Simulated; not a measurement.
This Be4TeSe3 structure is the end of a relaxation. The cell was found from a proposed guess, not taken from experiment.

Method: DFT PBE, scalar-relativistic, plane waves, PAW. Cutoff 420 eV, Γ-centred mesh, Gaussian smearing, no spin polarisation.

```xyz
16
Lattice="7.4759 0.0000 0.0000 0.0000 6.4710 0.0000 0.0000 0.0000 6.1621" Properties=species:S:1:pos:R:3 pbc="T T T"
Be    3.7380    5.2543    2.2621
Be    5.5126    4.2571    5.3467
Be    1.9633    4.2571    5.3467
Be    0.0000    5.4257    2.4353
Be    3.7380    1.0452    5.5164
Be    1.7746    2.2139    2.2657
Be    0.0000    1.2167    5.3432
Be    5.7013    2.2139    2.2657
Te    0.0000    5.4070    0.0044
Te    3.7380    1.0639    3.0855
Se    3.7380    5.3463    0.0029
Se    5.6149    4.3018    3.0846
Se    1.8610    4.3018    3.0846
Se    1.8770    2.1691    0.0036
Se    0.0000    1.1246    3.0840
Se    5.5990    2.1691    0.0036
```

Energies over the elements count from the elements' standard structures at the same level, with no fitted energy shifts.

(1) What space group does it have?

(2) How far does it lie from the elements in energy?

(3) Is it a metal?

## Answers

(1) Pmn2_1 (No. 31), with Te and Se ordered on wurtzite sites. Conventional cell: a = 7.476 Å, b = 6.471 Å, c = 6.162 Å. Be on a site of symmetry m is surrounded by 3 Se at 2.26 Å and 1 Te at 2.42 Å; Be on a site of symmetry 1 has 3 Se at 2.24–2.26 Å and 1 Te at 2.42 Å; Te is surrounded by 4 Be at 2.42–2.43 Å; Se on a site of symmetry m is surrounded by 4 Be at 2.24–2.26 Å; 2 more sites not described.

(2) −0.661 eV/atom. A negative formation energy is needed for stability but isn't enough: competing phases decide.

(3) No, the gap on the 4×4×4 mesh is 2.90 eV.

The last run used a 4×4×4 mesh for its 16-atom cell and Gaussian smearing of 0.02 eV. Spin–orbit coupling, which can matter for Te, is left out. Kohn–Sham gaps at this level usually fall short of measured ones. The missing spin–orbit coupling can work the other way here. The reference forms of Se and Te are held partly by dispersion forces, which this level lacks. A later test with randomly moved atoms came back to the same energy, though modes that don't fit the test's cell weren't probed.

Cost: of two of the runs behind this (PBE cell relaxation; inputs of 16 atoms), the shorter took 43 s of wall time and the longer 4.6 min, on one thread of Intel Xeon Platinum 8488C (Sapphire Rapids). Launch command: `dft run input.yaml --threads 1 --pin off --max-ram 2560MiB --backend cpu --events-out ev --progress --plain --runs-dir out`. The hosts were shared, and the program was a development build.
